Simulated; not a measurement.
**A homologous series of junctions, from trans-(CH=CH)1 chain with direct metal-carbon ends, between Au (111) faces with adatoms**

How fast does the conductance fall as the molecule grows?

Method: DFT PBE, plane waves, PAW; relaxation of a junction, electrodes held but for their tips, in the first sound run; inputs show where later runs differ.

## 1. Starting point

The cell holds 78 atoms: 74 Au, 2 C and 2 H. Its edges and angles: a = 8.825 Å, b = 8.825 Å, c = 26.195 Å, α = 90.0°, β = 90.0°, γ = 60.0°. Electrodes: Au (111) 3x3 face with an adatom; the apex atoms were set 4.916 Å apart; the free molecule is C=C. Regions: lower lead, 37 atoms (37 Au); bridge, 4 atoms (2 C and 2 H); upper lead, 37 atoms (37 Au). The structure is stacked along c, and the current runs across the ab planes.

## 2. Relaxing the junction, 78 atoms, molecule oligoene 1, direct metal-carbon ends, units 1

The bridge and the electrodes' tips relax, while 72 atoms stay at the lead's spacing, so that the ends still repeat as a lead.

File input.yaml:

```yaml
crystal:
  lattice:
    - [8.8246926292, 0.0, 0.0]
    - [4.4123463146, 7.6424079975, 0.0]
    - [0.0, 0.0, 26.1953966339]
  atoms:
    - { symbol: Au, position: [0.722222222, 0.722222222, 0.0] }
    - { symbol: Au, position: [0.722222222, 0.055555556, 0.0] }
    - { symbol: Au, position: [0.722222222, 0.388888889, 0.0] }
    - { symbol: Au, position: [0.055555556, 0.722222222, 0.0] }
    - { symbol: Au, position: [0.055555556, 0.055555556, 0.0] }
    - { symbol: Au, position: [0.055555556, 0.388888889, 0.0] }
    - { symbol: Au, position: [0.388888889, 0.722222222, 0.0] }
    - { symbol: Au, position: [0.388888889, 0.055555556, 0.0] }
    - { symbol: Au, position: [0.388888889, 0.388888889, 0.0] }
    - { symbol: Au, position: [0.833333333, 0.833333333, 0.091686992] }
    - { symbol: Au, position: [0.833333333, 0.166666667, 0.091686992] }
    - { symbol: Au, position: [0.833333333, 0.5, 0.091686992] }
    - { symbol: Au, position: [0.166666667, 0.833333333, 0.091686992] }
    - { symbol: Au, position: [0.166666667, 0.166666667, 0.091686992] }
    - { symbol: Au, position: [0.166666667, 0.5, 0.091686992] }
    - { symbol: Au, position: [0.5, 0.833333333, 0.091686992] }
    - { symbol: Au, position: [0.5, 0.166666667, 0.091686992] }
    - { symbol: Au, position: [0.5, 0.5, 0.091686992] }
    - { symbol: Au, position: [0.944444444, 0.944444444, 0.183373984] }
    - { symbol: Au, position: [0.944444444, 0.277777778, 0.183373984] }
    - { symbol: Au, position: [0.944444444, 0.611111111, 0.183373984] }
    - { symbol: Au, position: [0.277777778, 0.944444444, 0.183373984] }
    - { symbol: Au, position: [0.277777778, 0.277777778, 0.183373984] }
    - { symbol: Au, position: [0.277777778, 0.611111111, 0.183373984] }
    - { symbol: Au, position: [0.611111111, 0.944444444, 0.183373984] }
    - { symbol: Au, position: [0.611111111, 0.277777778, 0.183373984] }
    - { symbol: Au, position: [0.611111111, 0.611111111, 0.183373984] }
    - { symbol: Au, position: [0.055555556, 0.055555556, 0.275060976] }
    - { symbol: Au, position: [0.055555556, 0.388888889, 0.275060976] }
    - { symbol: Au, position: [0.055555556, 0.722222222, 0.275060976] }
    - { symbol: Au, position: [0.388888889, 0.055555556, 0.275060976] }
    - { symbol: Au, position: [0.388888889, 0.388888889, 0.275060976] }
    - { symbol: Au, position: [0.388888889, 0.722222222, 0.275060976] }
    - { symbol: Au, position: [0.722222222, 0.055555556, 0.275060976] }
    - { symbol: Au, position: [0.722222222, 0.388888889, 0.275060976] }
    - { symbol: Au, position: [0.722222222, 0.722222222, 0.275060976] }
    - { symbol: Au, position: [0.5, 0.5, 0.360329878] }
    - { symbol: C, position: [0.446028539, 0.500002409, 0.436281727] }
    - { symbol: C, position: [0.553969567, 0.500002193, 0.472031313] }
    - { symbol: H, position: [0.326906832, 0.500002157, 0.446613065] }
    - { symbol: H, position: [0.673091442, 0.500002225, 0.461700085] }
    - { symbol: Au, position: [0.5, 0.5, 0.54798313] }
    - { symbol: Au, position: [0.277777778, 0.277777778, 0.633252032] }
    - { symbol: Au, position: [0.277777778, 0.611111111, 0.633252032] }
    - { symbol: Au, position: [0.277777778, 0.944444444, 0.633252032] }
    - { symbol: Au, position: [0.611111111, 0.277777778, 0.633252032] }
    - { symbol: Au, position: [0.611111111, 0.611111111, 0.633252032] }
    - { symbol: Au, position: [0.611111111, 0.944444444, 0.633252032] }
    - { symbol: Au, position: [0.944444444, 0.277777778, 0.633252032] }
    - { symbol: Au, position: [0.944444444, 0.611111111, 0.633252032] }
    - { symbol: Au, position: [0.944444444, 0.944444444, 0.633252032] }
    - { symbol: Au, position: [0.388888889, 0.388888889, 0.724939024] }
    - { symbol: Au, position: [0.388888889, 0.722222222, 0.724939024] }
    - { symbol: Au, position: [0.388888889, 0.055555556, 0.724939024] }
    - { symbol: Au, position: [0.722222222, 0.388888889, 0.724939024] }
    - { symbol: Au, position: [0.722222222, 0.722222222, 0.724939024] }
    - { symbol: Au, position: [0.722222222, 0.055555556, 0.724939024] }
    - { symbol: Au, position: [0.055555556, 0.388888889, 0.724939024] }
    - { symbol: Au, position: [0.055555556, 0.722222222, 0.724939024] }
    - { symbol: Au, position: [0.055555556, 0.055555556, 0.724939024] }
    - { symbol: Au, position: [0.5, 0.5, 0.816626016] }
    - { symbol: Au, position: [0.5, 0.833333333, 0.816626016] }
    - { symbol: Au, position: [0.5, 0.166666667, 0.816626016] }
    - { symbol: Au, position: [0.833333333, 0.5, 0.816626016] }
    - { symbol: Au, position: [0.833333333, 0.833333333, 0.816626016] }
    - { symbol: Au, position: [0.833333333, 0.166666667, 0.816626016] }
    - { symbol: Au, position: [0.166666667, 0.5, 0.816626016] }
    - { symbol: Au, position: [0.166666667, 0.833333333, 0.816626016] }
    - { symbol: Au, position: [0.166666667, 0.166666667, 0.816626016] }
    - { symbol: Au, position: [0.611111111, 0.611111111, 0.908313008] }
    - { symbol: Au, position: [0.611111111, 0.944444444, 0.908313008] }
    - { symbol: Au, position: [0.611111111, 0.277777778, 0.908313008] }
    - { symbol: Au, position: [0.944444444, 0.611111111, 0.908313008] }
    - { symbol: Au, position: [0.944444444, 0.944444444, 0.908313008] }
    - { symbol: Au, position: [0.944444444, 0.277777778, 0.908313008] }
    - { symbol: Au, position: [0.277777778, 0.611111111, 0.908313008] }
    - { symbol: Au, position: [0.277777778, 0.944444444, 0.908313008] }
    - { symbol: Au, position: [0.277777778, 0.277777778, 0.908313008] }
kpoints:
  mp_grid: { grid: [2, 2, 1] }
scf:
  occupations: { method: fermi_dirac, width: 0.1 }
hamiltonian:
  xc: pbe
relax:
  constraints:
    - { sites: [0, 1, 2, 3, 4, 5, 6, 7, 8, 9, 10, 11, 12, 13, 14, 15, 16, 17, 18, 19, 20, 21, 22, 23, 24, 25, 26, 27, 28, 29, 30, 31, 32, 33, 34, 35, 42, 43, 44, 45, 46, 47, 48, 49, 50, 51, 52, 53, 54, 55, 56, 57, 58, 59, 60, 61, 62, 63, 64, 65, 66, 67, 68, 69, 70, 71, 72, 73, 74, 75, 76, 77] }
  f_tol: 0.05
  max_steps: 35
```

Run with:

```
> dft run input.yaml --threads 16 --pin off --max-ram 61440MiB --backend cuda --events-out ev --progress --plain --runs-dir out --max-vram 78GiB
```

Numbers of over 12 decimals in the logs are rounded to 6 here.

Log:

```text
Warning: the atoms were moved onto the symmetric positions of the space group found under crystal.symmetry.tolerance 1.0e-5 (fractional; no operation is sought that the atoms, as they stand in a round, miss by more than twice it, and no atom is moved by as much as it), and the run uses the moved positions. Before a round's move an operation carried an atom to 3.36e-5 Å from where it should land, the largest such dist [...]
[...]
SCF 1 converged in 7 iterations: F = -973573.772695 eV  dr2 = 3.73e-6
[...]
SCF 2 converged in 5 iterations: F = -973573.810198 eV  dr2 = 1.19e-5
[...]
SCF 3 converged in 5 iterations: F = -973573.814623 eV  dr2 = 4.42e-6
[...]
SCF 4 converged in 5 iterations: F = -973573.823077 eV  dr2 = 2.48e-6
[...]
SCF 5 converged in 4 iterations: F = -973573.825207 eV  dr2 = 9.86e-6
[...]
SCF 6 converged in 5 iterations: F = -973573.825400 eV  dr2 = 1.22e-8
[...]
SCF converged after 5 iterations
[...]
- { symbol: Au, position: [0.944444, 0.611111111, 0.183374] }
    - { symbol: Au, position: [0.277778, 0.944444, 0.183374] }
    - { symbol: Au, position: [0.277777778, 0.277778, 0.183374] }
    - { symbol: Au, position: [0.277778, 0.611111111, 0.183374] }
    - { symbol: Au, position: [0.611111, 0.944444, 0.183374] }
    - { symbol: Au, position: [0.611111111, 0.277778, 0.183374] }
    - { symbol: Au, position: [0.611111111, 0.611111111, 0.183374] }
    - { symbol: Au, position: [0.055556, 0.055556, 0.275061] }
    - { symbol: Au, position: [0.055556, 0.388889, 0.275061] }
    - { symbol: Au, position: [0.055556, 0.722222, 0.275061] }
    - { symbol: Au, position: [0.388889, 0.055556, 0.275061] }
    - { symbol: Au, position: [0.388889, 0.388889, 0.275061] }
    - { symbol: Au, position: [0.388889, 0.722222, 0.275061] }
    - { symbol: Au, position: [0.722222, 0.055556, 0.275061] }
    - { symbol: Au, position: [0.722222, 0.388889, 0.275061] }
    - { symbol: Au, position: [0.722222, 0.722222, 0.275061] }
    - { symbol: Au, position: [0.496381, 0.501437, 0.360243] }
    - { symbol: C, position: [0.445303, 0.502106, 0.436701] }
    - { symbol: C, position: [0.554697, 0.497894, 0.471612] }
    - { symbol: H, position: [0.320927, 0.506330, 0.443192] }
    - { symbol: H, position: [0.679073, 0.493670, 0.465121] }
    - { symbol: Au, position: [0.503619, 0.498563, 0.548070] }
    - { symbol: Au, position: [0.277777778, 0.277778, 0.633252] }
    - { symbol: Au, position: [0.277778, 0.611111111, 0.633252] }
    - { symbol: Au, position: [0.277778, 0.944444, 0.633252] }
    - { symbol: Au, position: [0.611111111, 0.277778, 0.633252] }
    - { symbol: Au, position: [0.611111111, 0.611111111, 0.633252] }
    - { symbol: Au, position: [0.611111, 0.944444, 0.633252] }
    - { symbol: Au, position: [0.944444, 0.277778, 0.633252] }
    - { symbol: Au, position: [0.944444, 0.611111111, 0.633252] }
    - { symbol: Au, position: [0.944444444, 0.944444, 0.633252] }
    - { symbol: Au, position: [0.388889, 0.388889, 0.724939] }
    - { symbol: Au, position: [0.388889, 0.722222, 0.724939] }
    - { symbol: Au, position: [0.388889, 0.055556, 0.724939] }
    - { symbol: Au, position: [0.722222, 0.388889, 0.724939] }
    - { symbol: Au, position: [0.722222, 0.722222, 0.724939] }
    - { symbol: Au, position: [0.722222, 0.055556, 0.724939] }
    - { symbol: Au, position: [0.055556, 0.388889, 0.724939] }
    - { symbol: Au, position: [0.055556, 0.722222, 0.724939] }
    - { symbol: Au, position: [0.055556, 0.055556, 0.724939] }
    - { symbol: Au, position: [0.500000, 0.500000, 0.816626] }
    - { symbol: Au, position: [0.500000, 0.833333, 0.816626] }
    - { symbol: Au, position: [0.500000, 0.166667, 0.816626] }
    - { symbol: Au, position: [0.833333, 0.500000, 0.816626] }
    - { symbol: Au, position: [0.833333333, 0.833333, 0.816626] }
    - { symbol: Au, position: [0.833333, 0.166667, 0.816626] }
    - { symbol: Au, position: [0.166667, 0.500000, 0.816626] }
    - { symbol: Au, position: [0.166667, 0.833333, 0.816626] }
    - { symbol: Au, position: [0.166667, 0.166667, 0.816626] }
    - { symbol: Au, position: [0.611111111, 0.611111111, 0.908313] }
    - { symbol: Au, position: [0.611111, 0.944444, 0.908313] }
    - { symbol: Au, position: [0.611111111, 0.277778, 0.908313] }
    - { symbol: Au, position: [0.944444, 0.611111111, 0.908313] }
    - { symbol: Au, position: [0.944444444, 0.944444, 0.908313] }
    - { symbol: Au, position: [0.944444, 0.277778, 0.908313] }
    - { symbol: Au, position: [0.277778, 0.611111111, 0.908313] }
    - { symbol: Au, position: [0.277778, 0.944444, 0.908313] }
    - { symbol: Au, position: [0.277777778, 0.277778, 0.908313] }
```

Elapsed: 10 s, on 1 × NVIDIA GB200 with 16 threads of Arm Neoverse V2, shared host; peak memory 1.8 GiB; 30 s of CPU time.

Step by step:

| step | energy less that of the first step (eV) | largest force component (eV/Å) |
| --- | --- | --- |
| 1 | 0.0000 | 0.7991 |
| 2 | -0.0375 | 0.6369 |
| 3 | -0.0419 | 0.3191 |
| 4 | -0.0504 | 0.4043 |
| 5 | -0.0525 | 0.0655 |
| 6 | -0.0527 | 0.0052 |

The atoms that moved most (Å):

| atom | dx | dy | dz | length |
| --- | --- | --- | --- | --- |
| H41 | 0.025 | -0.048 | 0.090 | 0.105 |
| H40 | -0.025 | 0.048 | -0.090 | 0.105 |
| Au42 | 0.026 | -0.011 | 0.002 | 0.028 |
| Au37 | -0.026 | 0.011 | -0.002 | 0.028 |
| C39 | -0.003 | -0.016 | -0.011 | 0.020 |
| C38 | 0.003 | 0.016 | 0.011 | 0.020 |

This step gave:

```yaml
energy_at_zero_smearing: -973573.1991 eV
```

The largest force component on a free atom ends at 0.005 eV/Å, under the limit of 0.05. The apex atoms end 4.92 Å apart, and their nearest bridge atoms lie at 2.05 Å (Au–C) and 2.05 Å (Au–C).

(Part 1 of 6 ends here.)

[Logs are printed without paths, hosts, clocks, repeated set-up lines and the standing remarks that a program may print on its own settings, such as how far it seeks lower states.]

[Hosts, paths, dates, database ids (printed as entryN), source tags and the programs' standing remarks are cut or masked in the printed files.]
